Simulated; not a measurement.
Sr$_{2}$AuO$_{3}$ single point

The input, for the program (plane waves, PAW):

```yaml
crystal:
  lattice:
    - [-0.000994, 3.515935, 0.077476]
    - [3.99333, -0.001113, 0.050785]
    - [1.914042, 1.617063, -6.463218]
  atoms:
    - { symbol: Sr, position: [0.368707, 0.333427, 0.290185] }
    - { symbol: Sr, position: [0.648358, 0.624545, 0.702977] }
    - { symbol: Au, position: [0.988907, 0.015219, 0.986987] }
    - { symbol: O, position: [0.000754, 0.495294, 0.004097] }
    - { symbol: O, position: [0.166247, 0.176032, 0.691753] }
    - { symbol: O, position: [0.797937, 0.850094, 0.31723] }
kpoints:
  mp_grid: { grid: [5, 5, 3], shift: [0.0, 0.0, 0.5] }
magnetization:
  spin_polarized: false
scf:
  occupations: { method: cold, width: 0.0829 }
  lower_state_search: "off"
  max_iter: 200
hamiltonian:
  pseudopotentials: { kind: paw }
  xc: pbe
basis:
  ecutwfc: 420
  fft_grid_basis: typed
output:
  forces: true
  stress: true
  eigenvalues: true
  populations: true
  elf: true
  write_potential: true
  volumetric_format: npy
  dos:
    e_range: [-12, 8]
    de: 0.05
    projected: { site_lists: { Au: [Au], O: [O], Sr: [Sr] } }
checkpoint:
  read: saved_state
```

The run starts from an earlier solution of this cell. 

Excerpt of what it printed:

```
Pseudopotentials: kind: paw
Pseudopotential: Sr, paw, valence charge 10, recommended cutoff 420 eV (normal), Sr.paw
Pseudopotential: Au, paw, valence charge 19, recommended cutoff 420 eV (normal), Au.paw
Pseudopotential: O, paw, valence charge 6, recommended cutoff 420 eV (normal), O.paw
Functional definition: PBE
  exchange = pbe_x(kappa = kappa, mu = beta*pi^2/3)
  correlation = pbe_c(beta = beta)
Crystal: 6 atoms, lattice volume = 91.588 Å³
Basis set: ecut = 420 eV, 1785 PW (Γ), exchange–correlation on 48×54×96 points (8 copies of the dense FFT grid, shifted against one another)
Bands: 35, of which v1, the nominal top of the filled ones, is band 29 counted from 1 (28 counted from 0)
Symmetry: 1 space group operations
Space group: P1 (ITA 1), of the structure as read, at distance tolerance 4.5e-5 Å
k-points: 38 of 75 (time reversal used)
Initial density: read from a saved state, or passed on in memory by an earlier SCF of this step, an earlier step, the calling program or the single point that the run made first
Functional: x = pbe(κ = 0.804, μ = 0.2195), c = pbe(β = 0.0667)
SCF iter   1: F=—  Δρ=1.51e-3  dr2=4.36e-4
SCF iter   2: F=—  S|Δr|=    0.00e0  Δρ=3.39e-4  dr2=1.03e-4
SCF iter   3: F=—  S|Δr|=    0.00e0  Δρ=2.49e-4  dr2=5.30e-5
SCF iter   4: F=—  S|Δr|=    0.00e0  Δρ=1.72e-4  dr2=2.67e-5
SCF iter   5: F=—  S|Δr|=    0.00e0  Δρ=7.86e-5  dr2=5.22e-6
SCF iter   6: F=—  S|Δr|=    0.00e0  Δρ=4.47e-5  dr2=1.73e-6
SCF iter   7: F=—  S|Δr|=    0.00e0  Δρ=2.86e-5  dr2=7.27e-7
SCF iter   8: F=—  S|Δr|=    0.00e0  Δρ=1.47e-5  dr2=2.14e-7
SCF iter   9: F=-21942.8995 eV  S|Δr|=    0.00e0  Δρ=8.21e-6  dr2=6.32e-8
Free energy (F): -21942.8995 eV
Harris-Foulkes:  -21942.8995 eV  (|F-HF|=4.93e-8)
Internal energy: -21942.8979 eV  (E = F + TS)
E sigma→0 (E₀):  -21942.8990 eV
Entropy (-TS):   -0.0016 eV (-0.273 meV/atom)
Fermi energy:    12.9942 eV
--- Per-component energies (eV) ---
  E_band       = -424.5255
  E_kinetic    = 1631.3156
  E_local      = -5117.3008  (includes V_loc(G=0)·N_el)
  E_nonlocal   = 623.3457
  E_hartree    = 1938.0266
  E_xc         = -801.6728
  E_vxc        = -889.4055  (∫ρ·V_xc dr)
  E_paw        = -15569.4110  (= ΣΔE_a)
  E_vpaw       = -548.5518  (= ΣTr[D̂ρ^β])
  E_aug_tail   = 0.0086  (compensation charges beyond the density's cutoff)
  E_ewald      = -4647.2098
  E_smearing   = -0.0016  (= −TS)
--- Forces (eV/Å), atoms counted from 1 ---
  atom   1  Sr     0.4535    -0.3392    -0.1378
  atom   2  Sr     0.5684    -0.0497     0.1287
  atom   3  Au    -2.0491    -0.1353    -3.3156
  atom   4  O      1.6696     0.0940     0.2511
  atom   5  O     -0.3627     0.1268     3.7736
  atom   6  O     -0.2798     0.3033    -0.7002
--- Stress (GPa, compression-positive) ---
       24.8817      -0.2851      -1.1955
       -0.2851       4.2768      -0.6923
       -1.1955      -0.6923      14.0699
  P = ⅓ Tr σ = 14.4095 GPa (144.095 kbar)
```

Origin: a cell with some sites substituted, so it need not be a known compound. Caveats: odd electron count without spin polarisation, so a magnetic state may lie lower; the k mesh is coarse if the cell is a metal; atoms or cell far from equilibrium.

The run behind this (6 atoms in its input) took 2.7 s (wall time) on 2 threads (processor not recorded). The program was a development build.
